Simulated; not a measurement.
All numbers below come from DFT PBE, scalar-relativistic, plane waves, PAW. Settings: cutoff 420 eV, Γ-centred meshes spaced at most about 0.3 Å⁻¹, and about 0.25 Å⁻¹ or finer for metals (2π included), Gaussian smearing. No spin polarisation.

These are static total energies at zero pressure.

Two relaxed structures of Ta4O:

A.

```xyz
5
Lattice="4.3941 0.0000 0.0000 0.0000 4.3941 0.0000 0.0000 0.0000 4.3941" Properties=species:S:1:pos:R:3 pbc="T T T"
Ta    1.1589    3.2351    1.1589
Ta    3.2351    1.1589    1.1589
Ta    3.2351    3.2351    3.2351
Ta    1.1589    1.1589    3.2351
O     0.0000    0.0000    0.0000
```

B.

```xyz
5
Lattice="4.2946 0.0000 0.0000 0.0000 4.2946 0.0000 0.0000 0.0000 4.2946" Properties=species:S:1:pos:R:3 pbc="T T T"
Ta    2.1473    0.0000    0.0000
Ta    0.0000    2.1473    0.0000
Ta    0.0000    0.0000    2.1473
Ta    2.1473    2.1473    2.1473
O     0.0000    0.0000    0.0000
```

Question: Which form is favoured at zero pressure, and by what margin per atom?

Answer: B is lower, by 48 meV/atom. A has space group P-43m (No. 215), 17.0 Å³/atom and no gap on its mesh; B has space group Pm-3m (No. 221), 15.8 Å³/atom and no gap. Counting Ta atoms around O (those within 1.25 times the shortest such distance or 1.15 times the sum of covalent radii), A has O 4 and B has O 6. The denser one is the lower, and pressure would at first widen the difference. Both come from invented guesses. The lowest form computed isn't among them: it has space group C2/m (No. 12), 15.7 Å³/atom and lies 154 meV/atom below the best shown.

Spin–orbit coupling, which can matter for Ta, is left out. Cells relaxed within their symmetry can be saddle points. Some candidate types were left out of the draw beforehand, so a known form may be missing.
